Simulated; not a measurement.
## TiRu3O8 (Cmmm) at 2 levels of theory

One geometry, relaxed with PBE; plane waves with PAW potentials, scalar-relativistic. Collinear spin, ending at 1.1 μB a primitive cell. Gaps are the least over mesh and band path; pressure is positive in compression.

```cif
data_structure
_symmetry_space_group_name_H-M 'Cmmm'
_symmetry_Int_Tables_number 65
_cell_length_a 6.5904
_cell_length_b 6.5976
_cell_length_c 5.9192
_cell_angle_alpha 90.000
_cell_angle_beta 90.000
_cell_angle_gamma 90.000
_cell_volume 257.37
loop_
_atom_site_label
_atom_site_type_symbol
_atom_site_symmetry_multiplicity
_atom_site_Wyckoff_symbol
_atom_site_fract_x
_atom_site_fract_y
_atom_site_fract_z
_atom_site_occupancy
Ti1 Ti 2 c 0.00000 0.50000 0.50000 1
Ru1 Ru 2 b 0.00000 0.50000 0.00000 1
Ru2 Ru 4 k 0.00000 0.00000 0.24037 1
O1 O 8 n 0.00000 0.29962 0.25456 1
O2 O 4 g 0.71009 0.50000 0.00000 1
O3 O 4 h 0.69124 0.50000 0.50000 1
```

| level | cutoff (eV) | k mesh | gap (eV) | pressure (GPa) | largest moment (μB) |
| --- | --- | --- | --- | --- | --- |
| PBE | 420 | 8×8×6 | 0 | 0.0 | 0.45 |

What comes out on the same cell with r2SCAN?

```csv
level,cutoff (eV),k mesh,gap (eV),pressure (GPa),largest moment (μB)
r2SCAN,500,8×8×6,0,-3.8,1.04
```

The state reached may not be the lowest one.

It was reached by relaxing an invented guess, and it needn't be the stable form of this composition.

Run times: 3 of the runs behind this (inputs of 12 atoms) took 89 s to 5.2 min of wall time each, on 4 threads of Intel Xeon at 2.7 GHz. Among them: r2SCAN single point, 4.1 min; PBE cell relaxation, 5.2 min. The times give a sense of scale, and aren't a controlled comparison. The hosts were shared, so the times are rough. The program was a development build.
